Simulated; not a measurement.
## Relaxing Zr3P

Method: DFT PBE, scalar-relativistic, plane waves, PAW. Cutoff 420 eV, Γ-centred k mesh, Gaussian smearing, no spin polarisation in the final step.

Zr3P was placed on the Cu3Au (L1_2) structure type (Pm-3m, No. 221), with P in place of Au, Zr in place of Cu, at a guessed volume.

```
Zr P
1.0
     4.00982    0.00000    0.00000
     0.00000    4.00982    0.00000
     0.00000    0.00000    4.00982
Zr P
3 1
Direct
  0.00000 0.50000 0.50000
  0.50000 0.00000 0.50000
  0.50000 0.50000 0.00000
  0.00000 0.00000 0.00000
```

Cell and atoms relax at zero pressure; the relaxation can't lower the symmetry of the start. After a coarse first stage the cell is made exact in the group found at 0.06 Å.

Formation energies are uncorrected and refer to the elements' standard structures at the same level.

Question: Describe the relaxed structure.

Answer: It keeps Pm-3m (No. 221). The result has the Cu3Au (L1_2) structure. Conventional cell: a = 4.255 Å. Zr has 4 P at 3.01 Å and 8 Zr at 3.01 Å; P is coordinated by 12 Zr at 3.01 Å.

```xyz
4
Lattice="4.2546 0.0000 0.0000 0.0000 4.2546 0.0000 0.0000 0.0000 4.2546" Properties=species:S:1:pos:R:3 pbc="T T T"
Zr    0.0000    2.1273    2.1273
Zr    2.1273    0.0000    2.1273
Zr    2.1273    2.1273    0.0000
P     0.0000    0.0000    0.0000
```

Question: What are its volume, energy, density and gap?

Answer: The volume per atom is 19.25 Å³. The density is 6.57 g/cm³ and the energy over the elements is -0.44 eV/atom. The gap on the 12×12×12 mesh is 0 eV (a metal).

The final run used a 12×12×12 mesh on its 4-atom cell and 0.10 eV smearing. For metals, differences of a few meV/atom aren't resolved. A structure relaxed within its symmetry needn't be a true minimum.

Cost: 3 runs of about 1.1 core-minutes in all, on AMD EPYC 7R43 (Zen 3) (shared hosts).